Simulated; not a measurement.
A series in volume per atom on YbN

Periodic Kohn-Sham DFT of a crystal at fixed atoms; pressure and stress are positive in compression; the energy is the free energy less that of spherical unpolarised free atoms; site moments are those in the method's own spheres, positive along +z. The results are calculated, by an electronic-structure code.

Cell of the first row (space group Fm-3m, No. 225):
```
CELL_PARAMETERS angstrom
0.00000 2.35190 2.35190
2.35190 0.00000 2.35190
2.35190 2.35190 0.00000
ATOMIC_POSITIONS crystal
Yb 0.00000 0.00000 0.00000
N 0.50000 0.50000 0.50000
```

Settings of every row: method all-electron LAPW; functional PBE; relativity scalar; k mesh 14x14x14; filling fermi-dirac; smearing width 0.08 eV; basis error target 0.25 meV/atom; nucleus gaussian.

Atom start moment: 0 on all atoms.

Limits: no spin-orbit coupling on heavy atoms; open f shell, the state may not be the lowest; the cell comes from a prototype or a list of computed structures and needn't be the stable phase.

| row | volume per atom (Å³) | energy less free atoms (eV/atom) | pressure (GPa) |
| --- | --- | --- | --- |
| 1 | 13.009 | -6.2134 | 9.962 |
| 2 | 13.417 | -6.2318 | 4.642 |
| 3 | 13.832 | ? | ? |
| 4 | 14.247 | -6.2325 | -3.897 |
| 5 | 14.662 | -6.218 | -7.235 |

Question: what energy less free atoms and pressure should row 3 give?

Worked fit of energy less free atoms. Take u = (V_r/V)^(2/3) − 1 with V_r = 13.832 Å³ an atom, which is twice the finite (Eulerian) strain; such expansions in the strain, on which the Birch-Murnaghan equation of state is built, carry the rest volume and the bulk modulus. The shown rows have u = 0.04174, 0.02052, -0.01951, -0.0381. Least squares give energy less free atoms = −6.23767 + 0.0068 × u + 13.751 × u² eV/atom; a straight line predicts inner rows, each left out in turn, worse (root mean square 0.013 against 0.00016 eV/atom). The rows lie off it by 0.0000, -0.0001, 0.0001, 0.0000. The withheld row has u = 0, so the fit gives −6.23767 + 0.0068 × (0) + 13.751 × (0)² = -6.2377 eV/atom.

The calculation gave -6.2377 eV/atom. The fit meets it to the printed digit.

Worked fit of pressure. Take u = (V_r/V)^(2/3) − 1 with V_r = 13.832 Å³ an atom, which is twice the finite (Eulerian) strain; such expansions in the strain, on which the Birch-Murnaghan equation of state is built, carry the rest volume and the bulk modulus. The shown rows have u = 0.04174, 0.02052, -0.01951, -0.0381. Least squares give pressure = 0.0261 + 213.125 × u + 594.84 × u² GPa; a straight line predicts inner rows, each left out in turn, worse (root mean square 0.55 against 0.021 GPa). The rows lie off it by 0.004, -0.008, 0.009, -0.005 (root mean square 0.0068 GPa). The withheld row has u = 0, so the fit gives 0.0261 + 213.125 × (0) + 594.84 × (0)² = 0.026 GPa.

The calculation gave 0.028 GPa. The fit lies 0.002 GPa (0.012 % of the column's range) below it; its largest miss of a shown row is 0.009 GPa.

Timing: 5 timed runs behind this (inputs of 2 atoms) took 43 to 56 s of wall time each (median 48 s), on one thread of Arm Neoverse V2. Launch command: `dft run input.yaml --threads 1 --pin off --max-ram 2048MiB --backend cpu --events-out ev --progress --plain --runs-dir out`. The hosts were shared with other jobs. The program was a development build.
